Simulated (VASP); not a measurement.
Wanted: the native input for a VASP 6.6.1 run.

```
Task                   : work function
Functional             : PBE
Potentials or basis    : VASP PAW PBE potentials, release 64 (Ca_sv, O)
Cutoff                 : 520 eV
k mesh                 : 8 × 5 × 1
Occupations            : gaussian, width 0.03 eV
Spin                   : no spin polarisation
Dipole correction      : yes
Further INCAR settings : ALGO = Normal; EDIFF = 1e-06
```

The structure of CaO lies in POSCAR:

```
CaO                                     
1.0
    3.4209260200      0.0000000000      0.0000000000
    0.0000000000      4.8379200000      0.0000000000
    0.0000000000      0.0000000000     28.8418107500
  Ca              O             
     5     5
Direct
     0.0000000000000000    0.0000000000000000    0.3852096660796706
     0.5000000000000000    0.5000000000000000    0.4384728570878737
     0.0000000000000000    0.0000000000000000    0.5000017500000027
     0.5000000000000000    0.5000000000000000    0.5615306529121323
     0.0000000000000000    0.0000000000000000    0.6147903339203296
     0.0000000000000000    0.5000000000000000    0.3859086960082179
     0.5000000000000000    0.0000000000000000    0.4382822499256548
     0.0000000000000000    0.5000000000000000    0.5000017500000027
     0.5000000000000000    0.0000000000000000    0.5617212600743516
     1.0000000000000000    0.5000000000000000    0.6140913039917819
```

The cell was built by a generator and needn't be a form met in nature.

These files were run (other wordings do the same):

INCAR

```
  PREC = Accurate
  ENCUT = 520
  EDIFF = 1E-6
  ISMEAR = 0
  SIGMA = 0.03
  LREAL = False
  LASPH = True
  NELM = 80
  ALGO = Normal
  ISIF = 2
  LWAVE = False
  LCHARG = True
  LDIPOL = True
  IDIPOL = 3
  DIPOL = 0.5 0.5 0.500
  GGA = PE
  LVHAR = True
  LVACPOTAV = True
  KPAR = 4
```

KPOINTS

```
Automatic mesh
0
Gamma
  8 5 1
```

Potentials or basis: VASP PAW PBE potentials, release 64 (Ca_sv, O).

Launch:

```sh
$ cat potpaw_PBE.64/Ca_sv/POTCAR potpaw_PBE.64/O/POTCAR > POTCAR
$ mpirun -np 4 vasp_std > vasp.out
```

Results of the run:

```json
{"Largest force": "0.010 eV/Å", "Band gap on the k mesh": "1.99 eV, direct", "Ionisation potential of the upper face": "3.51 eV"}
```

It took 3.8 min on 4 MPI ranks on Intel(R) Xeon(R) Platinum 8488C (Sapphire Rapids) (shared host), peak memory 0.67 GiB a rank.
